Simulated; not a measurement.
## Relaxing an invented Sn₂Te structure

The calculation used DFT PBE, scalar-relativistic, plane waves, PAW. Cutoff 420 eV, Gaussian smearing, Γ-centred meshes. Cell and atoms relax first on a coarse mesh, the cell is then made exact in the group found at 0.06 to 0.08 Å, and last on a converged mesh; the steps can't lower the symmetry of their start. No spin polarisation.

The guess for Sn₂Te was proposed by analogy with related compounds (P-3m1, No. 164). Its size is a guess.

```yaml
crystal:
  lattice:
    - [4.40000, 0.00000, 0.00000]
    - [-2.20000, 3.81051, 0.00000]
    - [0.00000, 0.00000, 10.31000]
  atoms:
    - { symbol: Sn, position: [0.66667, 0.33333, 0.45500] }
    - { symbol: Sn, position: [0.33333, 0.66667, 0.54500] }
    - { symbol: Sn, position: [0.00000, 0.00000, 0.14000] }
    - { symbol: Sn, position: [0.00000, 0.00000, 0.86000] }
    - { symbol: Te, position: [0.66667, 0.33333, 0.70000] }
    - { symbol: Te, position: [0.33333, 0.66667, 0.30000] }
```

Energies over the elements count from the elements' standard structures at the same level, with no fitted energy shifts. The references include grey tin.

Question: Which structure results?

Answer: The symmetry stays P-3m1 (No. 164). The volume per atom grows by 27.4 %, from 28.8 to 36.7 Å³. The shortest distance goes from 2.53 Å (Sn–Te) to 2.90 Å (Sn–Te). The ratio c/a of the conventional cell changes by a factor of 0.73. The end is written in a standard setting, so origin, axes and order of atoms can differ from the start's. Conventional cell: a = 5.299 Å, c = 9.055 Å. Sn on its first site has 1 Te at 2.90 Å and 3 Sn at 3.07 Å; around Sn on its second site lie 1 Sn at 3.05 Å and 3 Te at 3.06 Å; around Te lie 4 Sn at 2.90–3.06 Å.

```
Sn Te
1.0
     5.29911    0.00000    0.00000
    -2.64956    4.58917    0.00000
     0.00000    0.00000    9.05530
Sn Te
4 2
Direct
  0.66667 0.33333 0.51382
  0.33333 0.66667 0.48618
  0.00000 0.00000 0.16825
  0.00000 0.00000 0.83175
  0.66667 0.33333 0.83416
  0.33333 0.66667 0.16584
```

Question: Give its energy and gap.

Answer:

* Formation energy: −0.02 eV/atom
* Gap on the 6×6×4 mesh of the 6-atom cell: 0 eV (the bands overlap slightly)

The formation energy is too near zero to say whether this cell lies below the elements.

The last run used Gaussian smearing of 0.10 eV. Spin–orbit coupling, which can matter for Te, is left out. The zero gap may come from the functional, which often closes small gaps, or the cell may be a true semimetal. The reference form of Te is held partly by dispersion forces, which this level lacks. A structure relaxed within its symmetry needn't be a true minimum. Another cell of the same search, in Cm, lies 124 meV/atom lower, so this cell isn't the stable form at this level.

Cost: 3 of the runs behind this (PBE cell relaxation; inputs of 6 to 9 atoms) took 48 s to 3.7 min of wall time each, on one thread of Intel Xeon 6975P-C (Granite Rapids). Launch command: `dft run input.yaml --threads 1 --pin off --max-ram 2560MiB --backend cpu --events-out ev --progress --plain --runs-dir out`. The hosts were shared with other jobs. The program was a development build.
